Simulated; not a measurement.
A run on a 5-atom cell of SrGeO3 built on the cubic perovskite structure (relaxed group Pm-3m) left the output below. The geometry is the r2SCAN minimum.

Structure:
```
Sr Ge O
1.0
     3.80282    0.00000    0.00000
     0.00000    3.80282    0.00000
     0.00000    0.00000    3.80282
Sr Ge O
1 1 3
Direct
  0.00000 0.00000 0.00000
  0.50000 0.50000 0.50000
  0.50000 0.00000 0.50000
  0.50000 0.50000 0.00000
  0.00000 0.50000 0.50000
```

The output, standing remarks left out:
```
scf.n_extra_bands = 5 over 21 filled bands (N_el = 42.0): the run solves 26 bands
Functional definition: r2SCAN
Crystal: 5 atoms, lattice volume = 54.994 Å³
Basis set: ecut = 500 eV, 1365 PW (Γ)
Bands: 26, of which v1, the nominal top of the filled ones, is band 21 counted from 1 (20 counted from 0)
Symmetry: 48 space group operations
Space group: Pm-3m (ITA 221)
k-points: 20 of 216
preconditioner: auto → Resta (q_TF=auto, 2.608 Å⁻¹)  ε∞=3.3  [insulator: Δε(μ)=0.991 eV  ℏωp=31.7 eV]
NSCF: frozen V_eff on 4 k-points
Free energy (F): -9568.163093 eV
Fermi energy:    10.458553 eV
--- Forces (eV/Å), atoms counted from 1 ---
  atom   1  Sr      0.00000      0.00000      0.00000
  atom   2  Ge      0.00000      0.00000      0.00000
  atom   3  O       0.00000      0.00000      0.00000
  atom   4  O       0.00000      0.00000      0.00000
  atom   5  O       0.00000      0.00000      0.00000
--- Stress (GPa, compression-positive) ---
        0.012334       0.000000       0.000000
        0.000000       0.012334       0.000000
        0.000000       0.000000       0.012334
  P = ⅓ Tr σ = 0.0123 GPa (0.123 kbar)
--- Band table (eV; the first three rows and the last of 20) ---
  k-point 0: bands = […, 9.1137, 9.1137, 9.1137, 9.6990, 9.6990, 9.6990, 11.4108, 16.7440, 16.7440, 18.7827, …]
  k-point 1: bands = […, 8.8724, 8.9513, 8.9730, 8.9730, 9.5657, 9.5657, 12.5742, 17.2388, 17.2631, 19.1183, …]
  k-point 2: bands = […, 7.9674, 8.4470, 8.7674, 8.7674, 9.2626, 9.2626, 14.6826, 18.3137, 18.4224, 19.4692, …]
  k-point 19: bands = […, 7.3845, 8.8614, 8.8614, 10.4586, 10.4586, 10.4586, 17.3844, 17.3844, 17.3844, 21.4814, …]
```

bands.tsv, columns around the gap (it counts bands from 0):
```tsv
# k_distance	band_16	band_17	band_18	band_19	band_20	band_21	band_22	band_23	band_24
# fermi_ev = 10.458553
# [0, 0, 0] at k_distance = 0.000000
# [0, 0.5, 0] at k_distance = 0.826122
# [0.5, 0.5, 0] at k_distance = 1.652244
# [0.5, 0.5, 0.5] at k_distance = 2.478366
# levels_relative_to = fermi_ev
0.000	-1.345	-1.345	-0.760	-0.760	-0.760	0.952	6.285	6.285	8.324
0.826	-2.203	-1.736	-1.736	-1.388	-1.388	5.587	8.405	8.697	9.224
1.652	-2.362	-1.877	-1.877	-1.622	-0.094	8.409	9.177	9.334	9.807
2.478	-1.597	-1.597	0.000	0.000	0.000	6.926	6.926	6.926	11.023
```
In order the rows are Γ, X, M, R.

Q: Which of these blocks stood in the input: relax, gw, phonons, dielectric, magnetization (spin_orbit)?

A: None of them. A single point prints forces and stress when the output block asks for them.

Q: Which k mesh was typed?

A: 6×6×6, Γ-centred.

Q: How were the bands filled?

A: Fixed occupations.

Command: `dft run input.yaml --threads 2 --pin off --max-ram 29491MiB --backend cpu --events-out ev --progress --plain --runs-dir out`. Wall time 3 s on 2 threads of AMD EPYC 7R13 Processor (Zen 3), on a shared host, load about 1.3 per core; peak host memory 0.48 GiB.

(Simulation; spin polarisation is off.)

Spin-orbit coupling is left out.
